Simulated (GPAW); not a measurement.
# CuO (P4_2/mmc) in GPAW: notebook

Aim: see how the results for CuO move with the level of theory and the settings. Levels: LDA, PBE, r2SCAN, AM05. Tasks: band structure.

All numbers are computed with GPAW 26.7.0; they aren't measurements. Logs are shortened: lines on timing, memory, paths and dates and some standing lists are left out, and cuts for length are marked. The log counts tension as positive stress, the text compression.

**1. The crystal as given**

Symmetry: P4_2/mmc, No. 131, tetragonal system. The conventional cell has a = 3.422 Å, b = 3.422 Å, c = 4.260 Å, α = 90.00°, β = 90.00°, γ = 90.00°. Around Cu (site symmetry mmm) lie 4 O at 2.02 Å. O (site symmetry -4m2) has 4 Cu at 2.02 Å and 2 O at 2.13 Å as nearest neighbours.

Measurements of this composition are mostly on another form, of space group No. 15.

**2. Band structure, LDA**

Input file run.py:

```python
from ase import Atoms
from ase.dft.bandgap import bandgap
from ase.io import write
from ase.units import GPa
from gpaw import GPAW, PW

atoms = Atoms(['Cu', 'Cu', 'O', 'O'],
              cell=[[3.42205097, 0.0, 0.0],
                    [0.0, 3.42205097, 0.0],
                    [0.0, 0.0, 4.26046148]],
              scaled_positions=[[0.0, 0.5, 0.0],
                                [0.5, 0.0, 0.5],
                                [0.0, 0.0, 0.25],
                                [0.0, 0.0, 0.75]],
              pbc=True)

calc = GPAW(mode=PW(800),
            xc='LDA',
            kpts={'size': (6, 6, 5), 'gamma': True},
            occupations={'name': 'fermi-dirac', 'width': 0.05},
            nbands=33,
            convergence={'density': 1e-05, 'energy': 1e-05},
            maxiter=150,
            txt='gpaw.txt')
atoms.calc = calc
energy = atoms.get_potential_energy()
forces = atoms.get_forces()
stress = atoms.get_stress()
calc.write('gs.gpw')
write('result.traj', atoms)
print(f'Energy: {energy:.6f} eV')
print('Forces (eV/A):')
print(forces.round(4))
print('Stress (GPa):', (stress / GPa).round(3))
print('Fermi level:', round(calc.get_fermi_level(), 4), 'eV')
print(f'Gap: {bandgap(calc)[0]:.4f} eV, direct: {bandgap(calc, direct=True)[0]:.4f} eV')

path = atoms.cell.bandpath('GXMGZRAZ,XR,MA', npoints=80, eps=1e-4)
bs_calc = calc.fixed_density(kpts=path, symmetry='off', nbands=47,
                             convergence={'bands': 'CBM+6.0', 'eigenstates': 1e-6}, txt='bands.txt')
bs = bs_calc.band_structure()
bs.write('bs.json')
print(f'Gap on the path: {bandgap(bs_calc)[0]:.4f} eV')
```

Potentials or basis: the program's PAW data sets (release 1.2.1) made for this functional, pw.

Run with:

```
$ OMP_NUM_THREADS=1 python run.py
```

gpaw.txt:

```text
__  _  _
 | _ |_)|_||  |
 |__||  | ||/\| - 26.7.0

Input parameters:
  mode=PW(ecut=800.0),
  convergence={'density': 1e-05, 'energy': 1e-05},
  kpts=MonkhorstPack(size=(6, 6, 5), gamma=True),
  maxiter=150,
  nbands=33,
  occupations=Occupations(name='fermi-dirac', width=0.05),
  xc=XC(name='LDA')

Diagonalizing LCAO Hamiltonian
Converting LCAO to pw mode
   .-------.
  /|       |
 * |       |
 O |       |
 | |       |
 | .-Cu----.
 OCu      /
 *-------*

Atoms  # Å, Bohr magnetons
|   | symbol |        x |        y |        z |    initial magnetic moments |
|---|--------|----------|----------|----------|-----------------------------|
| 0 |     Cu | 0.000000 | 1.711025 | 0.000000 | ( 0.0000,  0.0000,  0.0000) |
| 1 |     Cu | 1.711025 | 0.000000 | 2.130231 | ( 0.0000,  0.0000,  0.0000) |
| 2 |      O | 0.000000 | 0.000000 | 1.065115 | ( 0.0000,  0.0000,  0.0000) |
| 3 |      O | 0.000000 | 0.000000 | 3.195346 | ( 0.0000,  0.0000,  0.0000) |

Unit cell  # Å
| periodic |        x |        y |        z |  lengths |    angles |
|----------|----------|----------|----------|----------|-----------|
|      yes | 3.422051 | 0.000000 | 0.000000 | 3.422051 | 90.000000 |
|      yes | 0.000000 | 3.422051 | 0.000000 | 3.422051 | 90.000000 |
|      yes | 0.000000 | 0.000000 | 4.260461 | 4.260461 | 90.000000 |

Number of symmetries: 8
Symmetry operations  # r_c * U_cc + t_c -> r_c
|   | kind |            matrix            |
|---|------|------------------------------|
| 0 |  E   |  1, 0, 0,  0, 1, 0,  0, 0, 1 |
| 1 |  σ   |  1, 0, 0,  0, 1, 0,  0, 0,-1 |
| 2 |  σ   |  1, 0, 0,  0,-1, 0,  0, 0, 1 |
| 3 |  C2  |  1, 0, 0,  0,-1, 0,  0, 0,-1 |
| 4 |  σ   | -1, 0, 0,  0, 1, 0,  0, 0, 1 |
| 5 |  C2  | -1, 0, 0,  0, 1, 0,  0, 0,-1 |
| 6 |  C2  | -1, 0, 0,  0,-1, 0,  0, 0, 1 |
| 7 |  i   | -1, 0, 0,  0,-1, 0,  0, 0,-1 |

BZ-sampling:
  Number of BZ points: 180
  Number of IBZ points: 48

  Monkhorst-Pack size: [6, 6, 5]
  Monkhorst-Pack shift: [0.08333333333333333, 0.08333333333333333, 0.0]

K-points  # in reciprocal-cell coordinates
|     |                                coordinates |     weight |
|-----|--------------------------------------------|------------|
|   0 | (  0.00000000,   0.00000000,   0.00000000) | 0.00555556 |
|   1 | (  0.00000000,   0.00000000,   0.20000000) | 0.01111111 |
|   2 | (  0.00000000,   0.00000000,   0.40000000) | 0.01111111 |
|   3 | (  0.00000000,   0.16666667,   0.00000000) | 0.01111111 |
|   4 | (  0.00000000,   0.16666667,   0.20000000) | 0.02222222 |
|   5 | (  0.00000000,   0.16666667,   0.40000000) | 0.02222222 |
|   6 | (  0.00000000,   0.33333333,   0.00000000) | 0.01111111 |
|   7 | (  0.00000000,   0.33333333,   0.20000000) | 0.02222222 |
|   8 | (  0.00000000,   0.33333333,   0.40000000) | 0.02222222 |
|   9 | (  0.00000000,   0.50000000,   0.00000000) | 0.00555556 |
| ... |                                            |            |
|  47 | (  0.50000000,   0.50000000,   0.40000000) | 0.01111111 |

Plane wave coefficients: 2584
Cutoff: 800.0 eV

Spin-components: 1 (collinear spins)
Bands:           33
Projectors:      22
Spin-degeneracy: 2
Datatype:        complex128

Parallelization:
  kpt:    1
  domain: 1
  band:   1

Density:
  Valence electrons: 34.0
  Components: 1
  Grid points: [24 24 28]
  Charge: 0.0  # |e|

Potential:
  Grid points: [24 24 28]

species:
  Cu:
    name:    Copper
    Z:       29.0
    valence: 11
    core:    18
    charge:  0.0  # [|e|]
    compensation charges:
      type: gauss
      rc: 0.33  # [Å]
      lmax: 2
    cutoffs:
      filter: 2.06  # [Å]
      core: 2.43  # [Å]
    projectors
    | kind |    occ | energy [eV] | rcut [Å] |
    |------|--------|-------------|----------|
    |   4s |  1.000 |      -4.857 |    1.164 |
    |   4p |  0.000 |      -0.783 |    1.164 |
    |   3d | 10.000 |      -5.324 |    1.058 |
    |    s |        |      22.354 |    1.164 |
    |    p |        |      26.429 |    1.164 |
    |    d |        |      21.887 |    1.058 |

    Using partial waves for Cu as LCAO basis

  O:
    name:    Oxygen
    Z:       8.0
    valence: 6
    core:    2
    charge:  0.0  # [|e|]
    compensation charges:
      type: gauss
      rc: 0.21  # [Å]
      lmax: 2
    cutoffs:
      filter: 1.17  # [Å]
      core: 0.83  # [Å]
    projectors
    | kind |    occ | energy [eV] | rcut [Å] |
    |------|--------|-------------|----------|
    |   2s |  2.000 |     -23.752 |    0.688 |
    |   2p |  4.000 |      -9.195 |    0.598 |
    |    s |        |       3.459 |    0.688 |
    |    p |        |      18.016 |    0.598 |
    |    d |        |       0.000 |    0.619 |

    Using partial waves for O as LCAO basis

Reference energy: -93958.010232  # eV

eigensolver:
  PPCG
  Converge bands: occupied
  niter=2

density mixing:
  MSR1-Mixer
  Pratt-step length: 0.05
  Maximum mixing coefficient: 0.75
  Old densities: 10
  SVD Regularization: 0.005
  Good broyden scale: 1.0
  Trust region scale: 1.0
  Backstep threshold: 4.0
  History deletion threshold: 6.0
  Fourier metric: weight=20.0, sigma=0.015

occupation numbers:
  Fermi-Dirac:
    width: 0.0500  # eV

poisson solver:
  ecut: 6400.0  # eV

xc functional:
  name: None

convergence criteria:
- Maximum integral of absolute [dens]ity change: 1e-05 electrons / valence electron
- Maximum [total energy] change in last 3 cyles: 1e-05 eV / valence electron
- Maximum integral of absolute [eigenst]ate change: 4e-08 eV^2 / valence electron
maximum number of iterations: 150

SCF iterations
|iter     | |      energy | eigst |  dens |
|---------|-|-------------|-------|-------|
|iter:   1| |  -28.426765 | +0.22 |       |
|iter:   2| |  -25.108406 | -1.53 | -0.84 |
|iter:   3| |  -22.168525 | -0.96 | -0.97 |
|iter:   4| |  -21.935734 | -2.33 | -1.44 |
|iter:   5| |  -21.880872 | -3.12 | -1.71 |
|iter:   6| |  -21.908990 | -3.04 | -2.32 |
|iter:   7| |  -21.876477 | -3.29 | -2.01 |
|iter:   8| |  -21.876140 | -5.21 | -2.83 |
|iter:   9| |  -21.876063 | -5.57 | -3.13 |
|iter:  10| |  -21.876061c| -7.20 | -3.90 |
|iter:  11| |  -21.876061c| -8.37c| -4.52 |
|iter:  12| |  -21.876061c| -8.62c| -5.18c|

Converged in 12 steps
Energy contributions relative to reference atoms: (reference = -93958.010232)

Energy contributions:
  Kinetic:         -11.181293
  Coulomb:           3.340195
  Zero:              0.543479
  External:          0.000000
  Xc:              -14.569238
  Entropy:          -0.018409
  Spinorbit:         0.000000
  ----------------------------
  Free energy:     -21.885266
  Extrapolated:    -21.876061

dipole moment: (-26.669097, -26.669097, -9.243223)  # |e|*Ang

Fermi level: 4.162
Eigenvalues  # (at kpt = [0.000, 0.000, 0.000])
| band index |      eig [eV] | occ [0-2] |
|------------|---------------|-----------|
|          0 |       -15.585 |     2.000 |
|        ... |               |           |
|          7 |         0.558 |     2.000 |
|          8 |         1.423 |     2.000 |
|          9 |         1.685 |     2.000 |
|         10 |         1.881 |     2.000 |
|         11 |         1.980 |     2.000 |
|         12 |         1.980 |     2.000 |
[... 8 lines left out ...]
|         21 |        13.703 |     0.000 |
|         22 |        15.317 |     0.000 |
|        ... |               |           |
|         32 |        27.523 |     0.000 |

No gap
No difference between direct/indirect transitions

Forces  # eV/Ang
|        x |       y |        z |
|----------|---------|----------|
| -0.00000 | 0.00000 |  0.00000 |  # Cu   0
|  0.00000 | 0.00000 |  0.00000 |  # Cu   1
|  0.00000 | 0.00000 | -0.00001 |  # O    2
|  0.00000 | 0.00000 |  0.00001 |  # O    3

Stress tensor  # eV/Ang^3
|        x |        y |         z |
|----------|----------|-----------|
| 0.153593 | 0.000000 |  0.000000 |
| 0.000000 | 0.153593 |  0.000000 |
| 0.000000 | 0.000000 | -0.059502 |

# Writing to gs.gpw (mode='')
```

Wall time 4.1 min (1 thread of Intel Xeon Platinum 8259CL at 2.50GHz (Skylake/Cascade Lake), shared host); peak memory 0.48 GiB.

Results:

* Free energy: -21.8853 eV
* Pressure: -13.2 GPa
* Band gap along the path: none (metal or under the smearing width)

Stress tensor (GPa, compression positive):
```
-24.61   0.00   0.00
  0.00 -24.61   0.00
  0.00   0.00   9.53
```

Levels at the corners of the path, in eV from the Fermi level:
```tsv
point	band 14	band 15	band 16	band 17	band 18	band 19	band 20	band 21
Γ	-2.15	-1.18	0.46	0.53	0.71	0.71	6.14	7.10
X	-1.72	-1.67	-1.66	0.61	0.97	3.84	4.06	6.42
M	-1.99	-1.77	-1.42	-1.42	0.83	1.34	7.81	7.81
Γ	-2.15	-1.18	0.46	0.53	0.71	0.71	6.14	7.10
Z	-1.83	-1.58	-1.58	0.00	0.00	2.25	2.25	9.64
R	-2.07	-1.81	-1.70	-0.68	0.48	3.94	5.15	5.85
A	-1.71	-1.51	-1.51	-1.12	-1.12	3.57	3.57	8.24
Z	-1.83	-1.58	-1.58	0.00	0.00	2.25	2.25	9.64
X	-1.72	-1.67	-1.66	0.61	0.97	3.84	4.06	6.42
R	-2.07	-1.81	-1.70	-0.68	0.48	3.94	5.15	5.85
M	-1.99	-1.77	-1.42	-1.42	0.83	1.34	7.81	7.81
A	-1.71	-1.51	-1.51	-1.12	-1.12	3.57	3.57	8.24
```

Caveat: with this Cu data set, volumes or pressures lay over 1.5 % or 2 GPa off other programs in two to four cells of ten; the run has no spin polarisation; semilocal functionals often make such compounds metallic where correlation or magnetic order opens a gap, which also shifts bond lengths.

**3. Band structure, PBE**

run.py: that of step 2 with these lines changed.

```diff
@@ -17,3 +17,3 @@
 calc = GPAW(mode=PW(800),
-            xc='LDA',
+            xc='PBE',
             kpts={'size': (6, 6, 5), 'gamma': True},
```

Potentials or basis: GPAW PAW data sets (gpaw-data 1.2.1), pw.

Run with:

```
$ OMP_NUM_THREADS=1 python run.py
```

gpaw.txt:

```text
__  _  _
 | _ |_)|_||  |
 |__||  | ||/\| - 26.7.0

Input parameters:
  mode=PW(ecut=800.0),
  convergence={'density': 1e-05, 'energy': 1e-05},
  kpts=MonkhorstPack(size=(6, 6, 5), gamma=True),
  maxiter=150,
  nbands=33,
  occupations=Occupations(name='fermi-dirac', width=0.05),
  xc=XC(name='PBE')

Diagonalizing LCAO Hamiltonian
Converting LCAO to pw mode
   .-------.
  /|       |
 * |       |
 O |       |
 | |       |
 | .-Cu----.
 OCu      /
 *-------*

Atoms  # Å, Bohr magnetons
|   | symbol |        x |        y |        z |    initial magnetic moments |
|---|--------|----------|----------|----------|-----------------------------|
| 0 |     Cu | 0.000000 | 1.711025 | 0.000000 | ( 0.0000,  0.0000,  0.0000) |
| 1 |     Cu | 1.711025 | 0.000000 | 2.130231 | ( 0.0000,  0.0000,  0.0000) |
| 2 |      O | 0.000000 | 0.000000 | 1.065115 | ( 0.0000,  0.0000,  0.0000) |
| 3 |      O | 0.000000 | 0.000000 | 3.195346 | ( 0.0000,  0.0000,  0.0000) |

Unit cell  # Å
| periodic |        x |        y |        z |  lengths |    angles |
|----------|----------|----------|----------|----------|-----------|
|      yes | 3.422051 | 0.000000 | 0.000000 | 3.422051 | 90.000000 |
|      yes | 0.000000 | 3.422051 | 0.000000 | 3.422051 | 90.000000 |
|      yes | 0.000000 | 0.000000 | 4.260461 | 4.260461 | 90.000000 |

Number of symmetries: 8
Symmetry operations  # r_c * U_cc + t_c -> r_c
|   | kind |            matrix            |
|---|------|------------------------------|
| 0 |  E   |  1, 0, 0,  0, 1, 0,  0, 0, 1 |
| 1 |  σ   |  1, 0, 0,  0, 1, 0,  0, 0,-1 |
| 2 |  σ   |  1, 0, 0,  0,-1, 0,  0, 0, 1 |
| 3 |  C2  |  1, 0, 0,  0,-1, 0,  0, 0,-1 |
| 4 |  σ   | -1, 0, 0,  0, 1, 0,  0, 0, 1 |
| 5 |  C2  | -1, 0, 0,  0, 1, 0,  0, 0,-1 |
| 6 |  C2  | -1, 0, 0,  0,-1, 0,  0, 0, 1 |
| 7 |  i   | -1, 0, 0,  0,-1, 0,  0, 0,-1 |

BZ-sampling:
  Number of BZ points: 180
  Number of IBZ points: 48

  Monkhorst-Pack size: [6, 6, 5]
  Monkhorst-Pack shift: [0.08333333333333333, 0.08333333333333333, 0.0]

K-points  # in reciprocal-cell coordinates
|     |                                coordinates |     weight |
|-----|--------------------------------------------|------------|
|   0 | (  0.00000000,   0.00000000,   0.00000000) | 0.00555556 |
|   1 | (  0.00000000,   0.00000000,   0.20000000) | 0.01111111 |
|   2 | (  0.00000000,   0.00000000,   0.40000000) | 0.01111111 |
|   3 | (  0.00000000,   0.16666667,   0.00000000) | 0.01111111 |
|   4 | (  0.00000000,   0.16666667,   0.20000000) | 0.02222222 |
|   5 | (  0.00000000,   0.16666667,   0.40000000) | 0.02222222 |
|   6 | (  0.00000000,   0.33333333,   0.00000000) | 0.01111111 |
|   7 | (  0.00000000,   0.33333333,   0.20000000) | 0.02222222 |
|   8 | (  0.00000000,   0.33333333,   0.40000000) | 0.02222222 |
|   9 | (  0.00000000,   0.50000000,   0.00000000) | 0.00555556 |
| ... |                                            |            |
|  47 | (  0.50000000,   0.50000000,   0.40000000) | 0.01111111 |

Plane wave coefficients: 2584
Cutoff: 800.0 eV

Spin-components: 1 (collinear spins)
Bands:           33
Projectors:      22
Spin-degeneracy: 2
Datatype:        complex128

Parallelization:
  kpt:    1
  domain: 1
  band:   1

Density:
  Valence electrons: 34.0
  Components: 1
  Grid points: [24 24 28]
  Charge: 0.0  # |e|

Potential:
  Grid points: [24 24 28]

species:
  Cu:
    name:    Copper
    Z:       29.0
    valence: 11
    core:    18
    charge:  0.0  # [|e|]
    compensation charges:
      type: gauss
      rc: 0.33  # [Å]
      lmax: 2
    cutoffs:
      filter: 2.06  # [Å]
      core: 2.43  # [Å]
    projectors
    | kind |    occ | energy [eV] | rcut [Å] |
    |------|--------|-------------|----------|
    |   4s |  1.000 |      -4.609 |    1.164 |
    |   4p |  0.000 |      -0.698 |    1.164 |
    |   3d | 10.000 |      -5.039 |    1.058 |
    |    s |        |      22.603 |    1.164 |
    |    p |        |      26.513 |    1.164 |
    |    d |        |      22.172 |    1.058 |

    Using partial waves for Cu as LCAO basis

  O:
    name:    Oxygen
    Z:       8.0
    valence: 6
    core:    2
    charge:  0.0  # [|e|]
    compensation charges:
      type: gauss
      rc: 0.21  # [Å]
      lmax: 2
    cutoffs:
      filter: 1.17  # [Å]
      core: 0.83  # [Å]
    projectors
    | kind |    occ | energy [eV] | rcut [Å] |
    |------|--------|-------------|----------|
    |   2s |  2.000 |     -23.961 |    0.688 |
    |   2p |  4.000 |      -9.029 |    0.598 |
    |    s |        |       3.251 |    0.688 |
    |    p |        |      18.182 |    0.598 |
    |    d |        |       0.000 |    0.619 |

    Using partial waves for O as LCAO basis

Reference energy: -94124.608285  # eV

eigensolver:
  PPCG
  Converge bands: occupied
  niter=2

density mixing:
  MSR1-Mixer
  Pratt-step length: 0.05
  Maximum mixing coefficient: 0.75
  Old densities: 10
  SVD Regularization: 0.005
  Good broyden scale: 1.0
  Trust region scale: 1.0
  Backstep threshold: 4.0
  History deletion threshold: 6.0
  Fourier metric: weight=20.0, sigma=0.015

occupation numbers:
  Fermi-Dirac:
    width: 0.0500  # eV

poisson solver:
  ecut: 6400.0  # eV

xc functional:
  name: PBE with 2 nearest neighbor stencil

convergence criteria:
- Maximum integral of absolute [dens]ity change: 1e-05 electrons / valence electron
- Maximum [total energy] change in last 3 cyles: 1e-05 eV / valence electron
- Maximum integral of absolute [eigenst]ate change: 4e-08 eV^2 / valence electron
maximum number of iterations: 150

SCF iterations
|iter     | |      energy | eigst |  dens |
|---------|-|-------------|-------|-------|
|iter:   1| |  -25.320014 | +0.12 |       |
|iter:   2| |  -21.971778 | -1.70 | -0.84 |
|iter:   3| |  -18.886047 | -1.12 | -0.96 |
|iter:   4| |  -18.622815 | -2.43 | -1.41 |
|iter:   5| |  -18.588083 | -3.03 | -1.71 |
|iter:   6| |  -18.607093 | -3.45 | -2.37 |
|iter:   7| |  -18.584720 | -3.67 | -2.08 |
|iter:   8| |  -18.584540 | -5.55 | -2.82 |
|iter:   9| |  -18.584525c| -5.60 | -3.09 |
|iter:  10| |  -18.584525c| -7.49c| -4.06 |
|iter:  11| |  -18.584526c| -8.26c| -4.50 |
|iter:  12| |  -18.584526c| -8.92c| -5.26c|

Converged in 12 steps
Energy contributions relative to reference atoms: (reference = -94124.608285)

Energy contributions:
  Kinetic:          -4.762715
  Coulomb:          -2.071157
  Zero:              0.593087
  External:          0.000000
  Xc:              -12.334576
  Entropy:          -0.018330
  Spinorbit:         0.000000
  ----------------------------
  Free energy:     -18.593691
  Extrapolated:    -18.584526

dipole moment: (-26.663812, -26.663813, -9.186858)  # |e|*Ang

Fermi level: 4.636
Eigenvalues  # (at kpt = [0.000, 0.000, 0.000])
| band index |      eig [eV] | occ [0-2] |
|------------|---------------|-----------|
|          0 |       -15.391 |     2.000 |
|        ... |               |           |
|          7 |         1.040 |     2.000 |
|          8 |         1.897 |     2.000 |
|          9 |         2.154 |     2.000 |
|         10 |         2.333 |     2.000 |
|         11 |         2.440 |     2.000 |
|         12 |         2.440 |     2.000 |
[... 8 lines left out ...]
|         21 |        14.310 |     0.000 |
|         22 |        15.887 |     0.000 |
|        ... |               |           |
|         32 |        28.150 |     0.000 |

No gap
No difference between direct/indirect transitions

Forces  # eV/Ang
|       x |       y |        z |
|---------|---------|----------|
| 0.00000 | 0.00000 |  0.00000 |  # Cu   0
| 0.00000 | 0.00000 |  0.00000 |  # Cu   1
| 0.00000 | 0.00000 | -0.00002 |  # O    2
| 0.00000 | 0.00000 |  0.00002 |  # O    3

Stress tensor  # eV/Ang^3
|        x |        y |         z |
|----------|----------|-----------|
| 0.084146 | 0.000000 |  0.000000 |
| 0.000000 | 0.084147 |  0.000000 |
| 0.000000 | 0.000000 | -0.137096 |

# Writing to gs.gpw (mode='')
```

Wall time 3.5 min (1 thread of Intel Xeon Platinum 8259CL at 2.50GHz (Skylake/Cascade Lake), shared host); peak memory 0.49 GiB.

Results:

```yaml
Free_energy: -18.5937 eV
Pressure: -1.7 GPa
Band_gap_along_the_path: none (metal or under the smearing width)
```

Levels at the corners of the path, in eV from the Fermi level:
```csv
point,band 14,band 15,band 16,band 17,band 18,band 19,band 20,band 21
Γ,-2.17,-1.20,0.44,0.54,0.71,0.71,6.16,7.23
X,-1.74,-1.68,-1.68,0.60,0.96,3.84,4.14,6.53
M,-2.02,-1.75,-1.43,-1.43,0.86,1.33,7.92,7.92
Γ,-2.17,-1.20,0.44,0.54,0.71,0.71,6.16,7.23
Z,-1.85,-1.60,-1.60,0.01,0.01,2.29,2.29,9.81
R,-2.09,-1.80,-1.72,-0.69,0.48,3.95,5.18,5.95
A,-1.72,-1.54,-1.54,-1.11,-1.11,3.60,3.60,8.35
Z,-1.85,-1.60,-1.60,0.01,0.01,2.29,2.29,9.81
X,-1.74,-1.68,-1.68,0.60,0.96,3.84,4.14,6.53
R,-2.09,-1.80,-1.72,-0.69,0.48,3.95,5.18,5.95
M,-2.02,-1.75,-1.43,-1.43,0.86,1.33,7.92,7.92
A,-1.72,-1.54,-1.54,-1.11,-1.11,3.60,3.60,8.35
```

Caveat: with this Cu data set, volumes or pressures lay over 1.5 % or 2 GPa off other programs in two to four cells of ten; the run has no spin polarisation; semilocal functionals often make such compounds metallic where correlation or magnetic order opens a gap, which also shifts bond lengths.

(Continued in part 2 of 2.)
